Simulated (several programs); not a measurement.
## Many methods on one cell: PSb (puckered monolayer)

PSb (puckered monolayer), relaxed with r2SCAN in the unnamed code, was computed with several methods. In-plane lattice: a = 4.733 Å, b = 3.802 Å, γ = 90.0°; thickness between the outer nuclei 2.75 Å. P has 1 P at 2.19 Å and 2 Sb at 2.57 Å; Sb has 2 P at 2.57 Å and 1 Sb at 2.90 Å. All values are calculated for a non-magnetic cell, which may be hypothetical.

```xyz
4
Lattice="4.7330 0.0000 0.0000 0.0000 3.8016 0.0000 0.0000 0.0000 29.4362" Properties=species:S:1:pos:R:3 pbc="T T F"
P     0.1977    0.0000   10.5789
Sb    1.9061    1.9008   10.8767
Sb    2.8269    1.9008    8.1233
P     4.5353    0.0000    8.4211
```
Periodic in the plane only; c spans the vacuum.

Gaps and times are for a single point on this cell. Times are rough, from shared hosts (AMD EPYC 7R13 Processor; Arm Neoverse N1; NVIDIA H100 80GB HBM3), and each method has its own mesh and cell size. PM6 (MOPAC), PM7 (MOPAC), GFN1-xTB (tblite) treat a cluster of cells at its zone centre, which samples few k points: where these miss a band edge, the gap comes out too large for that reason alone. Gaps from k meshes are read at a limited set of points (mesh, symmetry points, PBE's band edges), so each method's own least gap may be somewhat smaller. xTB and the PM methods were fitted mostly to molecules, and can miss a solid's gap by electronvolts. Minimal bases can be far off for gaps. Times of the plane-wave ladder aren't listed, since it ran on unlike processors and cards. d marks a direct gap, i an indirect one (no mark: not told apart), a dash a value that wasn't computed or didn't pass its checks.

| method | kind | gap (eV) | atoms computed | processor time |
| --- | --- | --- | --- | --- |
| GFN1-xTB (tblite) | tight binding | 1.40 | cluster | – |
| PM6 (MOPAC) | semi-empirical | 6.58 | cluster | – |
| light PBE (260 eV and a coarse mesh) | light plane-wave | 0.55 i | 4 | 9 s |
| PBE+SOC | semilocal | 0.56 i | 4 | – |
| PBE/single zeta (GPAW) | small basis | 0.68 d | 4 | – |
| LDA | semilocal | 0.51 i | 4 | – |
| PM7 (MOPAC) | semi-empirical | 3.78 | cluster | – |
| PBE0 | hybrid | 1.63 i | 4 | – |
| PBE | semilocal | 0.57 i | 4 | – |
| r2SCANh | hybrid | 1.10 i | 4 | – |
| Hartree-Fock | exact exchange | 5.50 i | 4 | – |
| HSE06 | hybrid | 1.04 i | 4 | – |
| HSE06+SOC | hybrid | 1.03 i | 4 | – |
| r2SCAN | semilocal | 0.72 i | 4 | – |

Against HSE06 (1.04 eV) and with closed or daggered gaps left aside, the nearest gap at the points sampled is that of HSE06+SOC (-0.01 eV) and the farthest that of PM6 (MOPAC) (+5.54 eV). HSE06 is only a yardstick of convenience, and nearness to it can be luck.

Runs without a result: GFN2-xTB (tblite) (single point), GLLB-SC (GPAW) (single point, out of time).

Only the rows marked +SOC include spin-orbit coupling.
